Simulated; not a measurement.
Input

```yaml
crystal:
  lattice:
    - [0.0, 3.5660112503, 3.5660112503]
    - [3.5660112503, 0.0, 3.5660112503]
    - [3.5660112503, 3.5660112503, 0.0]
  atoms:
    - { symbol: Bi, position: [0.125, 0.125, 0.125] }
    - { symbol: Bi, position: [0.875, 0.875, 0.875] }
hamiltonian:
  xc: blyp
  pseudopotentials:
    kind: paw
    paw:
      Bi: "pseudopotentials/Bi.paw"
basis:
  ecutwfc: 420
  fft_grid_basis: typed
kpoints:
  mp_grid: { grid: [8, 8, 8], shift: [0, 0, 0] }
magnetization:
  spin_polarized: false
scf:
  occupations: { method: fermi_dirac, width: 0.1 }
  lower_state_search: "off"
output:
  stress: true
  write_density: true
  write_potential: true
  elf: true
  volumetric_format: npy
```

and its output:

```
Engine: dft, aarch64-unknown-linux-gnu
Pseudopotentials: kind: paw
Pseudopotential: Bi, paw, valence charge 15, recommended cutoff 420 eV (normal) 
Functional definition: BLYP
  parameter beta = 0.0042
  parameter a = 0.04918
  parameter b = 0.132
  parameter c = 0.2533
  parameter d = 0.349
  exchange = b88_x(beta = beta)
  correlation = lyp_c(a = a, b = b, c = c, d = d)
Crystal: 2 atoms, lattice volume = 90.694 Å³
Basis set: ecut = 420 eV, 1807 PW (Γ), exchange–correlation on 72×72×72 points (8 copies of the dense FFT grid, shifted against one another)
Bands: 19, of which v1, the nominal top of the filled ones, is band 15 counted from 1 (14 counted from 0)
Symmetry: 48 space group operations
Space group: Fd-3m (ITA 227), of the structure as read, at distance tolerance 4.5e-5 Å
k-points: 29 of 512
Non-local potential: Bi, projectors of the file, l = 0: 2, l = 1: 2, l = 2: 2, l = 3: 2
PAW form: soft (Blöchl's): semilocal exchange-correlation on the pseudo side does not see the compensation charge
PAW frozen core: Bi, regenerated for the run's functional, and the local potential with it (the file was generated under x = pbe(κ = 0.804, μ = 0.2195149727645171), c = pbe(β = 0.06672455060314922))
PAW one-centre angular grid: Bi, 590 points (default); XC on 64 Gauss nodes
Initial density: superposition of atomic densities (neutral atoms: chi_scale 0, normalization atom), corrected by the library's trained network
Initial wavefunctions: pseudopotential atomic-orbital guess
Functional: x = b88, c = lyp
SCF iter   1: F=—  HF=-24850.398611 eV  |F-HF|=—  |Δ(HF+E_count)|=         —  Δρ=3.75e-3  dr2=1.47e-2  ethr=1.77e-3  ⟨swp⟩=6.0  Hψ=2799  notcnv=0
SCF iter   2: F=—  HF=-24850.395228 eV  |F-HF|=—  |Δ(HF+E_count)|=   3.38e-3  Δρ=9.69e-4  dr2=1.33e-3  ethr=4.90e-5  ⟨swp⟩=2.9  Hψ=1226  notcnv=0
SCF iter   3: F=—  HF=-24850.394902 eV  |F-HF|=—  |Δ(HF+E_count)|=   3.25e-4  Δρ=7.45e-4  dr2=3.42e-4  ethr=4.43e-6  ⟨swp⟩=2.0  Hψ=991  notcnv=0
SCF iter   4: F=—  HF=-24850.394734 eV  |F-HF|=—  |Δ(HF+E_count)|=   1.68e-4  Δρ=5.55e-5  dr2=2.27e-6  ethr=1.14e-6  ⟨swp⟩=2.0  Hψ=905  notcnv=0
SCF iter   5: F=—  HF=-24850.394719 eV  |F-HF|=—  |Δ(HF+E_count)|=   1.47e-5  Δρ=5.79e-6  dr2=2.48e-8  ethr=7.55e-9  ⟨swp⟩=3.0  Hψ=1018  notcnv=0
SCF iter   6: F=-24850.394719 eV  HF=-24850.394719 eV  |F-HF|=6.08e-10  |Δ(HF+E_count)|=   1.77e-8  Δρ=6.27e-7  dr2=2.52e-10  ethr=8.27e-11  ⟨swp⟩=7.7  Hψ=4207  notcnv=0
SCF 1 converged in 6 iterations: F = -24850.394719 eV  dr2 = 2.52e-10
SCF converged after 6 iterations
Free energy (F): -24850.394719 eV
Harris-Foulkes:  -24850.394719 eV  (|F-HF|=6.08e-10)
Internal energy: -24850.355210 eV  (E = F + TS)
E sigma→0 (E₀):  -24850.374965 eV
Entropy (-TS):   -0.039509 eV (-19.755 meV/atom)
Fermi energy:    7.124412 eV
--- Per-component energies (eV) ---
  E_band       = -295.054281
  E_kinetic    = 607.671086
  E_local      = -3706.952141  (includes V_loc(G=0)·N_el)
  E_nonlocal   = 1111.110732
  E_hartree    = 1270.232640
  E_xc         = -298.398451
  E_vxc        = -283.197010  (∫ρ·V_xc dr)
  E_paw        = -21386.744962  (= ΣΔE_a)
  E_vpaw       = -564.151106  (= ΣTr[D̂ρ^β])
  E_aug_tail   = -0.001023  (compensation charges beyond the density's cutoff)
  E_ewald      = -2447.103325
  E_core_change = -0.169766  (= ΣΔE_core)
  E_smearing   = -0.039509  (= −TS)
  E_closure    = -0.000000  (closes the sum)
  Σ components = -24850.394719   (vs F -24850.394719, Δ=0.00e0)
--- Stress (GPa, compression-positive) ---
        4.257554       0.000000       0.000000
       -0.000000       4.257554      -0.000000
        0.000000       0.000000       4.257554
  P = ⅓ Tr σ = 4.2576 GPa (42.576 kbar)
--- Band table (eV; the first three rows and the last of 29) ---
  k-point 0: bands = ["-15.6841", "-15.6841", "-15.6841", "-15.6341", "-15.6341", "-15.4384", "-15.4384", "-15.4293", "-15.4293", "-15.4293", "-5.6459", "-0.6356", "5.7769", "5.7769", "5.7769", "7.9748", "7.9748", "7.9748", "10.6775"]
  k-point 1: bands = ["-15.6902", "-15.6902", "-15.6813", "-15.6255", "-15.6255", "-15.4523", "-15.4523", "-15.4330", "-15.4172", "-15.4172", "-5.5465", "-0.8859", "5.5849", "5.6023", "5.6023", "8.2045", "8.2152", "8.2152", "11.2828"]
  k-point 2: bands = ["-15.6998", "-15.6998", "-15.6742", "-15.6102", "-15.6102", "-15.4678", "-15.4678", "-15.4423", "-15.4057", "-15.4057", "-5.2679", "-1.4979", "5.1590", "5.2799", "5.2799", "8.6633", "8.6633", "9.0416", "12.2411"]
  k-point 28: bands = ["-15.7286", "-15.7286", "-15.5843", "-15.5843", "-15.5395", "-15.5395", "-15.5141", "-15.5141", "-15.3739", "-15.3739", "-3.6656", "-3.6656", "3.7908", "3.7908", "7.7707", "7.7707", "10.1046", "10.1046", "13.6223"]
```

Launched by

```sh
dft run input.yaml --threads 2 --pin off --max-ram 5120MiB --backend cpu --events-out ev --progress --plain --runs-dir out
```

On 2 threads of Arm Neoverse V1 (shared host) this took about 2.1 s of wall time and 4 s of CPU time.
